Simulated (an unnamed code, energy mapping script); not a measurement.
**NiHO2 monolayer: energy mapping under PBE+U with a computed U**

Aim: the exchange couplings of NiHO2 monolayer from the energies of a few collinear orders, and the ordering temperature that they give.

Calculated with the unnamed code; PBE with U on Ni d by linear response, ortho-atomic projectors; plane waves, U on orthogonalised atomic orbitals unless named otherwise, collinear spin, no spin–orbit coupling.

**1. Starting point**

The cell holds 4 atoms: 1 Ni, 2 O and 1 H. Its edges and angles: a = 2.979 Å, b = 2.979 Å, c = 17.990 Å, α = 90.0°, β = 90.0°, γ = 120.0°. It derives from NiHO2. one layer cut from the bulk crystal, unrelaxed, 15 A of vacuum. Vacuum lies along c.

The cell comes from a database of computed structures, and need not be the one that the compound takes in experiment.

With a computed U no number in the result is fitted to experiment, though U carries the errors of its own one-shot run.

**2. The Hubbard U from the response of the shell**

A small shift of the shell's potential moves charge, once with all else frozen (χ₀) and once with the crystal screening it (χ); U is the difference of their inverses, taken as matrices. The response is summed over a mesh of wavevectors, so that a shifted site feels less of its own images.

Contents of input.yaml:

```yaml
crystal:
  lattice:
    - [2.978559138, 2.89e-07, 0.0]
    - [-2.978559638, 5.159015472, 0.0]
    - [0.0, 0.0, 17.990392]
  atoms:
    - { symbol: Ni, position: [0.666667, 0.1666665, 0.472014], spin: 2.0 }
    - { symbol: Ni, position: [0.666667, 0.6666665, 0.472014], spin: -2.0 }
    - { symbol: O, position: [3.33e-07, 0.499999834, 0.416889] }
    - { symbol: O, position: [3.33e-07, 0.999999834, 0.416889] }
    - { symbol: O, position: [0.333333667, 0.333333166, 0.528454] }
    - { symbol: O, position: [0.333333667, 0.833333166, 0.528454] }
    - { symbol: H, position: [0.333333667, 0.333333166, 0.583111] }
    - { symbol: H, position: [0.333333667, 0.833333166, 0.583111] }
magnetization:
  spin_polarized: true
kpoints:
  mp_grid: { grid: [8, 4, 1] }
hamiltonian:
  xc: pbe
  hubbard:
    sites: [{ species: Ni, l: d, u_eff: linear-response }]
    projectors: ortho-atomic
    lr: { qmesh: [2, 1, 1], qmesh_shift: [0.5, 0.5, 0.0] }
scf:
  occupations: { method: fermi_dirac, width: 0.05 }
output:
  eigenvalues: true
```

On the command line:

```
> dft run input.yaml --threads 4 --pin off --max-ram 8192MiB --backend cpu --events-out ev --progress --plain --runs-dir out
```

Numbers of over 12 decimals in the logs are rounded to 6 here.

The program printed:

```text
Engine: dft, aarch64-unknown-linux-gnu
Pseudopotentials: kind: paw
Pseudopotential: Ni, paw, valence charge 18, recommended cutoff 420 eV (normal), Ni.paw
Pseudopotential: O, paw, valence charge 6, recommended cutoff 420 eV (normal), O.paw
Pseudopotential: H, paw, valence charge 1, recommended cutoff 420 eV (normal), H.paw
Functional definition: PBE
  parameter kappa = 0.804
  parameter beta = 0.066725
  exchange = pbe_x(kappa = kappa, mu = beta*pi^2/3)
  correlation = pbe_c(beta = beta)
davidson cushion auto → off  (block headroom 10 ≥ Hubbard manifold empty extent 2; pin scf.eigensolver.cushion to override)
LR-U cycle 1: input U_eff = [0.000, 0.000] eV
Crystal: 8 atoms, lattice volume = 276.448 Å³
Basis set: ecut = 420 eV, 5329 PW (Γ)
Bands: 41, of which v1, the nominal top of the filled ones, is band 31 counted from 1 (30 counted from 0)
Symmetry: 2 space group operations
Space group: Pm (ITA 6), of the structure as read, at distance tolerance 6.5e-5 Å
Magnetic group: BNS 6.23 (UNI 30), of the structure as read, at distance tolerance 6.5e-5 Å
k-points: 13 of 32 (time reversal used)
Non-local potential: Ni, projectors of the file, l = 0: 3, l = 1: 2, l = 2: 3, l = 3: 1
Non-local potential: O, projectors of the file, l = 0: 2, l = 1: 2, l = 2: 1
Non-local potential: H, projectors of the file, l = 0: 2, l = 1: 1
PAW form: soft (Blöchl's): semilocal exchange-correlation on the pseudo side does not see the compensation charge
PAW one-centre angular grid: Ni, 590 points (default); XC on 64 Gauss nodes
PAW one-centre angular grid: O, 110 points (default); XC on 64 Gauss nodes
PAW one-centre angular grid: H, 110 points (default); XC on 64 Gauss nodes
Initial density: superposition of atomic densities (neutral atoms: chi_scale 0, normalization atom)
Starting moments: Σ|m| = 4 μB on 2 of 8 sites
Starting magnetic order: antiferromagnet; a translation exchanges its spin sublattices: spin-degenerate at every k-point
Initial wavefunctions: pseudopotential atomic-orbital guess
Functional: x = pbe(κ = 0.804, μ = 0.219515), c = pbe(β = 0.066725)
iter 1 solved again at ethr=3.57e-2 eV; its pass at ethr=1.00e-1 eV (dr2=2.21e1 eV) is discarded
SCF iter   1: F=—  HF=-13979.578694 eV  |F-HF|=—  |Δ(HF+E_count)|=         —  Δρ=4.45e-2 (↑4.45e-2 ↓4.45e-2)  dr2=2.20e1  dr2_m=3.40e-1  M=0.000 μB ∫|m|=3.558 μB  β_m=0.30  ethr=3.57e-2  ⟨swp⟩=4.2  Hψ=2698  notcnv=0
preconditioner: auto → none  [metal: Δε(μ)=0.003 eV  Ē_g=13.045 eV  σ=0.050 eV  W_gap=0.02  n_scr=32 (ndim 8)  ℏωp=15.1 eV  f_vac=0.697  D(μ)=11.23/eV (n_scr^D=100)  sad-step TF]
SCF iter   2: F=—  HF=-13977.303308 eV  |F-HF|=—  |Δ(HF+E_count)|=    2.28e0  Δρ=4.50e-2 (↑4.50e-2 ↓4.50e-2)  dr2=7.86e0  dr2_m=2.97e0  M=0.000 μB ∫|m|=2.234 μB  β_m=0.30  ethr=3.54e-2  ⟨swp⟩=2.6  Hψ=1078  notcnv=0  defer=1
SCF iter   3: F=—  HF=-13976.169496 eV  |F-HF|=—  |Δ(HF+E_count)|=    1.13e0  Δρ=2.49e-2 (↑2.49e-2 ↓2.49e-2)  dr2=3.16e0  dr2_m=6.02e-1  M=0.000 μB ∫|m|=2.599 μB  β_m=0.30  ethr=1.27e-2  ⟨swp⟩=5.5  Hψ=1470  notcnv=0  defer=28
SCF iter   4: F=—  HF=-13975.914808 eV  |F-HF|=—  |Δ(HF+E_count)|=   2.55e-1  Δρ=2.01e-2 (↑2.01e-2 ↓2.01e-2)  dr2=5.73e-1  dr2_m=7.90e-1  M=0.000 μB ∫|m|=2.372 μB  β_m=0.30  ethr=5.10e-3  ⟨swp⟩=5.4  Hψ=1219  notcnv=0  defer=10
SCF iter   5: F=—  HF=-13975.970841 eV  |F-HF|=—  |Δ(HF+E_count)|=   5.60e-2  Δρ=1.45e-2 (↑1.45e-2 ↓1.45e-2)  dr2=5.24e-1  dr2_m=4.19e-1  M=0.000 μB ∫|m|=2.326 μB  β_m=0.30  ethr=9.24e-4  ⟨swp⟩=5.1  Hψ=1371  notcnv=0  defer=12
iter 6 solved again at ethr=1.49e-5 eV; its pass at ethr=8.45e-4 eV (dr2=9.23e-3 eV) is discarded
SCF iter   6: F=—  HF=-13975.949896 eV  |F-HF|=—  |Δ(HF+E_count)|=   2.09e-2  Δρ=1.03e-2 (↑1.03e-2 ↓1.03e-2)  dr2=9.03e-3  dr2_m=2.64e-1  M=0.000 μB ∫|m|=2.313 μB  β_m=0.30  ethr=1.49e-5  ⟨swp⟩=4.3  Hψ=2567  notcnv=0  defer=6
SCF iter   7: F=—  HF=-13975.971575 eV  |F-HF|=—  |Δ(HF+E_count)|=   2.17e-2  Δρ=8.16e-3 (↑8.16e-3 ↓8.16e-3)  dr2=4.04e-3  dr2_m=1.68e-1  M=0.000 μB ∫|m|=2.288 μB  β_m=0.30  ethr=1.46e-5  ⟨swp⟩=4.6  Hψ=1295  notcnv=0  defer=5
SCF iter   8: F=—  HF=-13975.984083 eV  |F-HF|=—  |Δ(HF+E_count)|=   1.25e-2  Δρ=6.51e-3 (↑6.51e-3 ↓6.51e-3)  dr2=1.48e-3  dr2_m=1.07e-1  M=0.000 μB ∫|m|=2.266 μB  β_m=0.30  ethr=6.52e-6  ⟨swp⟩=3.7  Hψ=1042  notcnv=0  defer=5
[...]
spin-set hold released at iteration 8 (site moments contracting): the magnetisation degrees of freedom join the quasi-Newton model from the next iteration; the mixer history was flushed
[...]
SCF 1 converged in 25 iterations: F = -13976.006696 eV  dr2 = 3.99e-12
[...]
LR-U reference ψ shed before the perturbed-orbit SCFs — 0.09 GiB of wavefunction and exchange-operator storage released
NSCF: frozen V_eff on 13 k-points
NSCF: frozen V_eff on 64 k-points
DFPT response loops at q = (0.25, -0.5, 0) (fractional): preconditioner auto → none (partly filled bands, converged f_vac=0.723); β = 0.30; Broyden in place of MSR1
LR-U cycle 1: largest |computed − input| of the U and V asked for = 8.9420 eV
LR-U result after 1 cycle(s), on the 2×1×1 q mesh at shift [0.5, 0.5, 0]:
  orbit [0]: n₀ = 8.3546, χ₀ = -1.0275 eV⁻¹, χ = -0.1009 eV⁻¹, U = 8.942 eV, projected Ū = 8.942 eV over the magnetic orbit of site 0 (written back: yes)
  orbit [1]: n₀ = 8.3546, χ₀ = -1.0275 eV⁻¹, χ = -0.1009 eV⁻¹, U = 8.942 eV, projected Ū = 8.942 eV over the magnetic orbit of site 0 (written back: yes)
  q = [0.2500, -0.5000, 0.0000], weight 1.0000: sites [0] shifted on 32 pairs of k-points with 41 bands, 22 passes, the loops' stops and last bands leave some 3.2e-5 eV⁻¹ in χ
[...]
spin-set hold released at iteration 13 (site moments contracting): the magnetisation degrees of freedom join the quasi-Newton model from the next iteration; the mixer history was flushed
[...]
SCF 2 converged in 27 iterations: F = -13970.426942 eV  dr2 = 5.17e-9
Symmetry: 1 space group operations
k-points: 18 of 32 (time reversal used)
[...]
Starting moments: Σ|m| = 4 μB on 2 of 8 sites; this step starts from the density that it was given
[...]
the translation (0, 0.5, 0) carries every atom to within crystal.symmetry.tolerance of an atom of its element with the starting moment reversed, but both spin channels are solved: the run starts from a saved state that isn't shown to keep it, or this solve from the single point that its walk made first
[...]
SCF converged after 27 iterations
Magnetization: 0.0000 μB (31.0000 up, 31.0000 down)
Absolute magnetization: 4.1728 μB (∫|ρ↑−ρ↓|, with the PAW one-centre terms)
Spin contamination: 2.1051 ħ² per cell (⟨S²⟩ above its minimum at these occupations)
Per-site moments (μB) at R_I (Å): [(1.571300, 0.818870), (-1.571300, 0.818870), (0.103991, 0.818870), (-0.103991, 0.818870), (0.000674655, 0.405612), (-0.000674655, 0.405612), (0.00117604, 0.405612), (-0.00117604, 0.405612)]
Free energy (F): -13970.426942 eV
Harris-Foulkes:  -13970.426942 eV  (|F-HF|=2.00e-8)
Internal energy: -13970.385336 eV  (E = F + TS)
E sigma→0 (E₀):  -13970.406139 eV
Entropy (-TS):   -0.041606 eV (-5.201 meV/atom)
Fermi energy:    -2.313933 eV
--- Per-component energies (eV) ---
  E_band       = -1640.193339
  E_kinetic    = 1271.535274
  E_local      = -57848.804222  (includes V_loc(G=0)·N_el)
  E_nonlocal   = 1470.872876
  E_hartree    = 27660.353576
  E_xc         = -475.283627
  E_vxc        = -608.449073  (∫ρ·V_xc dr)
  E_hubbard    = 3.370074  (on-site DFT+U / exact-exchange correction)
  E_vhub       = -66.705586  (the Hubbard potential's part of the band-sum identity)
  E_paw        = -3886.341196  (= ΣΔE_a)
  E_vpaw       = -1179.363578  (= ΣTr[D̂ρ^β])
  E_aug_tail   = 0.008537  (compensation charges beyond the density's cutoff)
  E_ewald      = 17833.903372
  E_smearing   = -0.041606  (= −TS)
  E_closure    = -0.000000  (closes the sum)
  Σ components = -13970.426942   (vs F -13970.426942, Δ=0.00e0)
--- Band table (eV; the first three rows and the last of 26) ---
  k-point 0 ↑: bands = [... 27 lower, -3.7287, -3.4760, -3.3981, -2.1026, -1.7209, -0.3402, 2.3057, 2.4673, ... 6 higher]
  k-point 1 ↑: bands = [... 27 lower, -3.7676, -3.5521, -3.2458, -2.3996, -1.7721, 0.0060, 1.9940, 2.4715, ... 6 higher]
  k-point 2 ↑: bands = [... 27 lower, -3.8488, -3.7223, -3.1320, -2.7221, -1.8246, 0.8223, 0.9844, 2.2239, ... 6 higher]
  k-point 12 ↓: bands = [... 27 lower, -4.4680, -3.9276, -3.8023, -2.4985, -2.4425, 2.1050, 2.2286, 3.4071, ... 6 higher]
Occupation matrices written to <dir>
```

Elapsed: 2.1 min, on 4 threads of Arm Neoverse V2, shared host; peak memory 1.6 GiB.

Bare and screened response, and U:

| site | electrons | χ₀ (1/eV) | χ (1/eV) | U (eV) |
| --- | --- | --- | --- | --- |
| Ni1 | 8.355 | -1.028 | -0.1009 | 8.94 |
| Ni2 | 8.355 | -1.028 | -0.1009 | 8.94 |

For Ni1 the on-site elements alone give 1/χ₀ − 1/χ = 8.94 eV, the inverses of the full matrices 8.94 eV, and the program reports 8.94 eV. The state, moments and gap printed next belong to the closing SCF at this U.

The mean over each element's sites is typed into the runs below, where the first set of runs used U = 6 eV on Ni d, ortho-atomic projectors.

**3. Seed run in the crystal's own cell**

A corrected shell can settle in several orbital fillings. One parallel run, with an occupation width a fifth wider than the orders use, therefore is to supply the occupation matrices. All orders start from them.

Contents of input.yaml:

```yaml
crystal:
  lattice:
    - [2.978559138, 2.89e-07, 0.0]
    - [-1.489279819, 2.579507736, 0.0]
    - [0.0, 0.0, 17.990392]
  atoms:
    - { symbol: Ni, position: [0.666667, 0.333333, 0.472014], spin: 2.0 }
    - { symbol: O, position: [3.33e-07, 0.999999667, 0.416889] }
    - { symbol: O, position: [0.333333667, 0.666666333, 0.528454] }
    - { symbol: H, position: [0.333333667, 0.666666333, 0.583111] }
magnetization:
  spin_polarized: true
kpoints:
  mp_grid: { grid: [14, 14, 1] }
hamiltonian:
  xc: pbe
  hubbard:
    sites: [{ species: Ni, l: d, u_eff: 8.94 }]
    projectors: ortho-atomic
scf:
  occupations: { method: fermi_dirac, width: 0.06 }
output:
  eigenvalues: true
```

The program printed:

```text
[...]
Crystal: 4 atoms, lattice volume = 138.224 Å³
Basis set: ecut = 420 eV, 2629 PW (Γ)
Bands: 21, of which v1, the nominal top of the filled ones, is band 16 counted from 1 (15 counted from 0)
Symmetry: 6 space group operations
[...]
k-points: 24 of 196 (time reversal used)
[...]
Starting moments: Σ|m| = 2 μB on 1 of 4 sites
[...]
SCF iter   1: F=—  HF=-6983.942663 eV  |F-HF|=—  |Δ(HF+E_count)|=         —  Δρ=5.28e-2 (↑5.28e-2 ↓5.23e-2)  dr2=1.13e1  dr2_m=1.34e0  M=2.999 μB ∫|m|=3.005 μB  β_m=1.00  ethr=3.10e-3  ⟨swp⟩=6.9  Hψ=5480  notcnv=0
[...]
SCF iter  22: F=-6985.343676 eV  HF=-6985.343676 eV  |F-HF|=1.04e-9  |Δ(HF+E_count)|=   1.39e-8  Δρ=1.35e-6 (↑1.35e-6 ↓6.54e-7)  dr2=1.44e-9  dr2_m=8.49e-10  M=1.000 μB ∫|m|=2.350 μB  ethr=2.45e-10  ⟨swp⟩=1.0  Hψ=2685  notcnv=0
SCF 1 converged in 22 iterations: F = -6985.343676 eV  dr2 = 1.44e-9
[...]
Symmetry: 2 space group operations
k-points: 57 of 196 (time reversal used)
[...]
an SCF along what the orbitals of the run's state read of its open shells (or to have them read: on a GPU, or by another smearing), with 4 of the crystal's symmetry operations given up (57 k-points in place of 24), reached no lower state that the run goes on to. This is no proof of a minimum
SCF converged after 22 iterations
Magnetization: 1.0000 μB (16.0000 up, 15.0000 down)
Absolute magnetization: 2.3487 μB (∫|ρ↑−ρ↓|, with the PAW one-centre terms)
[...]
Per-site moments (μB) at R_I (Å): [(1.567682, 0.818870), (-0.579457, 0.818870), (0.00122591, 0.405612), (0.0028263, 0.405612)]
Free energy (F): -6985.343676 eV
[...]
Internal energy: -6985.322903 eV  (E = F + TS)
E sigma→0 (E₀):  -6985.333289 eV
Entropy (-TS):   -0.020772 eV (-5.193 meV/atom)
Fermi energy:    -2.204871 eV
[...]
--- Band table (eV; the first three rows and the last of 48) ---
  k-point 0 ↑: bands = [... 12 lower, -3.8612, -3.8612, -3.2362, -1.4690, -1.4690, -0.3521, 2.4465, 3.7762, ... 1 higher]
  k-point 1 ↑: bands = [... 12 lower, -4.1015, -3.8887, -3.1391, -1.6590, -1.5004, -0.2273, 2.5745, 3.9147, ... 1 higher]
  k-point 2 ↑: bands = [... 12 lower, -4.5871, -3.9793, -3.0162, -2.1377, -1.5781, 0.1209, 2.9421, 4.3090, ... 1 higher]
  k-point 23 ↓: bands = [... 12 lower, -5.2011, -4.8654, -3.6702, 2.1738, 2.2493, 4.9503, 6.3628, 7.4133, ... 1 higher]
Occupation matrices written to <dir>
```

Run time: 12 s. Hardware: 4 threads; peak memory 0.72 GiB.

Read from the output:

```
final state                       : ferromagnetic
electrons in the corrected shells : 8.208 e
largest moment                    : 1.568 μB
```

**4. Order 1: parallel, cell A of 8 atoms**

Each cell gets its own parallel run on the same mesh, so that most of the mesh error cancels in the differences.

Contents of input.yaml:

```yaml
crystal:
  lattice:
    - [2.978559138, 2.89e-07, 0.0]
    - [-2.978559638, 5.159015472, 0.0]
    - [0.0, 0.0, 17.990392]
  atoms:
    - { symbol: Ni, position: [0.666667, 0.1666665, 0.472014], spin: 2.0 }
    - { symbol: Ni, position: [0.666667, 0.6666665, 0.472014], spin: 2.0 }
    - { symbol: O, position: [3.33e-07, 0.499999834, 0.416889] }
    - { symbol: O, position: [3.33e-07, 0.999999834, 0.416889] }
    - { symbol: O, position: [0.333333667, 0.333333166, 0.528454] }
    - { symbol: O, position: [0.333333667, 0.833333166, 0.528454] }
    - { symbol: H, position: [0.333333667, 0.333333166, 0.583111] }
    - { symbol: H, position: [0.333333667, 0.833333166, 0.583111] }
magnetization:
  spin_polarized: true
kpoints:
  mp_grid: { grid: [14, 7, 1] }
hamiltonian:
  xc: pbe
  hubbard:
    sites:
      - { species: Ni, l: d, u_eff: 8.94 }
      - { site: 0, l: d, u_eff: 8.94, starting_ns: [{ spin: up, occupation_matrix: ni1_major }, { spin: down, occupation_matrix: ni1_minor }] }
      - { site: 1, l: d, u_eff: 8.94, starting_ns: [{ spin: up, occupation_matrix: ni1_major }, { spin: down, occupation_matrix: ni1_minor }] }
    projectors: ortho-atomic
    occupation_matrices:
      ni1_major:
        matrix:
          - [0.997, 0.0, 0.0, 0.0, 0.0]
          - [0.0, 0.973, 0.0, 0.0, 0.019]
          - [0.0, 0.0, 0.973, 0.019, 0.0]
          - [0.0, 0.0, 0.019, 0.98, 0.0]
          - [0.0, 0.019, 0.0, 0.0, 0.98]
      ni1_minor:
        matrix:
          - [0.998, 0.0, 0.0, 0.0, 0.0]
          - [0.0, 0.458, 0.0, 0.0, 0.404]
          - [0.0, 0.0, 0.458, 0.404, 0.0]
          - [0.0, 0.0, 0.404, 0.696, 0.0]
          - [0.0, 0.404, 0.0, 0.0, 0.696]
scf:
  occupations: { method: fermi_dirac, width: 0.05 }
output:
  eigenvalues: true
```

The program printed:

```text
[...]
Crystal: 8 atoms, lattice volume = 276.448 Å³
Basis set: ecut = 420 eV, 5329 PW (Γ)
Bands: 41, of which v1, the nominal top of the filled ones, is band 31 counted from 1 (30 counted from 0)
Symmetry: 4 space group operations
[...]
k-points: 32 of 98 (time reversal used)
[...]
Starting moments: Σ|m| = 4 μB on 2 of 8 sites
[...]
SCF iter   1: F=—  HF=-13973.268148 eV  |F-HF|=—  |Δ(HF+E_count)|=         —  Δρ=5.67e-2 (↑3.07e-2 ↓5.67e-2)  dr2=1.56e1  dr2_m=1.40e0  M=2.000 μB ∫|m|=4.196 μB  β_m=0.30  ethr=3.10e-3  ⟨swp⟩=7.4  Hψ=11789  notcnv=0  defer=16
[...]
SCF iter  17: F=-13970.681077 eV  HF=-13970.681077 eV  |F-HF|=3.18e-8  |Δ(HF+E_count)|=   4.50e-7  Δρ=3.24e-6 (↑2.23e-6 ↓3.24e-6)  dr2=5.67e-8  dr2_m=6.76e-9  M=2.000 μB ∫|m|=4.700 μB  ethr=8.70e-11  ⟨swp⟩=3.6  Hψ=7648  notcnv=0
SCF 1 converged in 17 iterations: F = -13970.681077 eV  dr2 = 5.67e-8
[...]
SCF converged after 17 iterations
Magnetization: 2.0000 μB (32.0000 up, 30.0000 down)
Absolute magnetization: 4.6972 μB (∫|ρ↑−ρ↓|, with the PAW one-centre terms)
[...]
Per-site moments (μB) at R_I (Å): [(1.567397, 0.818870), (1.567397, 0.818870), (-0.579281, 0.818870), (-0.579281, 0.818870), (0.00113053, 0.405612), (0.00113053, 0.405612), (0.00287203, 0.405612), (0.00287203, 0.405612)]
Free energy (F): -13970.681077 eV
[...]
Internal energy: -13970.652908 eV  (E = F + TS)
E sigma→0 (E₀):  -13970.666992 eV
Entropy (-TS):   -0.028169 eV (-3.521 meV/atom)
Fermi energy:    -2.205634 eV
[...]
--- Specified on-site occupations, and those of the state reported ---
  electrons in the specified blocks: 16.4180 specified, 16.4162 found
  site 0 (l=d) ↑: largest change of an orbital's occupation 0.0005; electrons 4.9030 specified, 4.9029 found; spectral distance 0.0009
[...]
site 0 (l=d) ↓: largest change of an orbital's occupation 0.0005; electrons 3.3060 specified, 3.3051 found; spectral distance 0.0005
[...]
--- Band table (eV; the first three rows and the last of 64) ---
  k-point 0 ↑: bands = [... 27 lower, -3.8645, -3.8645, -3.2396, -2.3364, -1.7816, -1.4698, -1.4698, -0.3549, ... 6 higher]
  k-point 1 ↑: bands = [... 27 lower, -4.1048, -3.8920, -3.1425, -2.3638, -1.7784, -1.6599, -1.5012, -0.2301, ... 6 higher]
  k-point 2 ↑: bands = [... 27 lower, -4.2352, -3.9827, -3.0196, -2.4395, -2.1388, -1.7650, -1.5789, 0.1181, ... 6 higher]
  k-point 31 ↓: bands = [... 27 lower, -4.5961, -3.5709, -3.5709, 2.0568, 2.0568, 2.2672, 2.2672, 3.5253, ... 6 higher]
Occupation matrices written to <dir>
```

The job ended after 25 s (4 threads; peak memory 0.95 GiB; 96 s of CPU time).

Spin moment in the sphere by atom:

| atom | spin moment in the sphere (μB) |
| --- | --- |
| Ni1 | 1.57 |
| Ni2 | 1.57 |
| O3 | -0.58 |
| O4 | -0.58 |
| O5 | 0.00 |
| O6 | 0.00 |
| H7 | 0.00 |
| H8 | 0.00 |

The run ends ferromagnetic.

(Part 1 of 3 ends here.)

[Logs and program files are shortened in this print: banners, set-up blocks, solver, clock and traceback lines can be left out without a mark of their own.]

[Logs are printed without paths, hosts, clocks, repeated set-up lines and the standing remarks that a program may print on its own settings, such as how far it seeks lower states.]

[Hosts, paths, dates, database ids (printed as entryN), source tags and the programs' standing remarks are cut or masked in the printed files.]

[Where a cell is said to come from a database of computed structures, the database is the Materials Project.]
